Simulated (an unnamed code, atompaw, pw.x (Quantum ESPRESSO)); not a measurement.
## Equation-of-state test of one PAW (atompaw) potential (gold (Au))

Au (Z = 79), PAW, made with atompaw 4.2.0.5 (PBE, scalar-relativistic). Core [Xe] 4f14, reference 5d10 6s1 6p0. Waves: 6s (bound): rc 3.00 bohr; 6s channel at 0.35 Ry: rc 3.00 bohr; 6p (bound, empty): rc 3.00 bohr; 6p channel at 2.5 Ry: rc 3.00 bohr; 5d (bound): rc 3.00 bohr; 5d channel at 1.05 Ry: rc 3.00 bohr. Local part: troulliermartins scheme with l = 3 at 0 Ry, radius 2.60 bohr. Core correction: smooth core density matched at 2.70 bohr. Augmentation charge: besselshape compensation charge, radius 2.25 bohr; PAW radius 3.00 bohr; waves and projectors: custom rrkj gramschmidtortho.

Atomic tests: cutoffs needed: 12 Ry and 18 Ry (the cutoffs (Ry, on a coarse ladder) from which the occupation-weighted sum of valence levels, in a spherical-Bessel basis at the reference potential, stays within 10 and 1 mRy of its value at 400 Ry); ghost test: no extra level below or beside the all-electron valence levels (s, p, d, f tested) (spherical-Bessel basis up to 400 Ry, 20 bohr box); lowest eigenvalue of the overlap operator: 0.27 (s channel).

Crystal test: sc Au in pw.x 7.5, no spin, 12³ k-points, Fermi–Dirac smearing 0.01 Ry, cutoffs 40/400 Ry. The lattice is a test structure that the element need not adopt, and mesh and smearing are coarse.

pw.x input:

```
&control
  calculation='scf', prefix='x', pseudo_dir='./', outdir='./tmp', tstress=.true., disk_io='none'
/
&system
  ibrav=0, nat=1, ntyp=1, ecutwfc=40, ecutrho=400, nbnd=13,
  occupations='smearing', smearing='fd', degauss=0.01
/
&electrons
  conv_thr=1e-09, mixing_beta=0.4, electron_maxstep=70
/
ATOMIC_SPECIES
Au 1.0 Au.UPF
CELL_PARAMETERS angstrom
  2.74982919 0.00000000 0.00000000
  0.00000000 2.74982919 0.00000000
  0.00000000 0.00000000 2.74982919
ATOMIC_POSITIONS crystal
Au 0.0000 0.0000 0.0000
K_POINTS automatic
12 12 12 0 0 0
```

```bash
pw.x < Au.scf.in > Au.scf.out
```

Problem. How does the run end?

Solution. It converges; the pressure is -0.96 GPa against -0.30 GPa from all-electron LAPW. The largest radius (3.00 bohr) exceeds half the bond length (2.60 bohr), so the spheres overlap, which is one possible source of error among others. The logarithmic derivative shows an extra or strongly shifted pseudo pole above the reference energy (s near 0.90 Ry). The log shows:

```
     scf convergence threshold =      1.0E-09
     Exchange-correlation= SLA PW PBX PBC
     number of k points=    84  Fermi-Dirac smearing, width (Ry)=  0.0100
     iteration #  1     ecut=    40.00 Ry     beta= 0.40
     total energy              =    -775.11051799 Ry
     estimated scf accuracy    <       0.15319632 Ry
     iteration #  2     ecut=    40.00 Ry     beta= 0.40
     total energy              =    -775.12856226 Ry
     estimated scf accuracy    <       0.00047995 Ry
     iteration #  3     ecut=    40.00 Ry     beta= 0.40
     c_bands:  1 eigenvalues not converged
     c_bands:  1 eigenvalues not converged
     c_bands:  1 eigenvalues not converged
     total energy              =    -775.12959818 Ry
     estimated scf accuracy    <       0.00048790 Ry
     iteration #  4     ecut=    40.00 Ry     beta= 0.40
     total energy              =    -775.12961284 Ry
     estimated scf accuracy    <       0.00004990 Ry
     iteration #  5     ecut=    40.00 Ry     beta= 0.40
     total energy              =    -775.12961887 Ry
     estimated scf accuracy    <       0.00000320 Ry
     iteration #  6     ecut=    40.00 Ry     beta= 0.40
     total energy              =    -775.12962024 Ry
     estimated scf accuracy    <       0.00000007 Ry
     iteration #  7     ecut=    40.00 Ry     beta= 0.40
     total energy              =    -775.12962031 Ry
     estimated scf accuracy    <          4.0E-09 Ry
     iteration #  8     ecut=    40.00 Ry     beta= 0.40
     total energy              =    -775.12962031 Ry
     estimated scf accuracy    <          7.5E-09 Ry
     iteration #  9     ecut=    40.00 Ry     beta= 0.40
     the Fermi energy is    10.4498 ev
!    total energy              =    -775.12962031 Ry
     estimated scf accuracy    <          3.3E-11 Ry
     smearing contrib. (-TS)   =      -0.00149558 Ry
     convergence has been achieved in   9 iterations
          total   stress  (Ry/bohr**3)                   (kbar)     P=       -9.64
     Message from routine punch:
     Nothing written, as per user request (disk_io='none')
```

Run time: one of the runs behind this, made with atompaw, took 12 s (wall time) on one thread of Intel Xeon Platinum 8559C. Command: `atompaw < Au.input > Au.log`. The machine was shared with other jobs, which can slow a run.
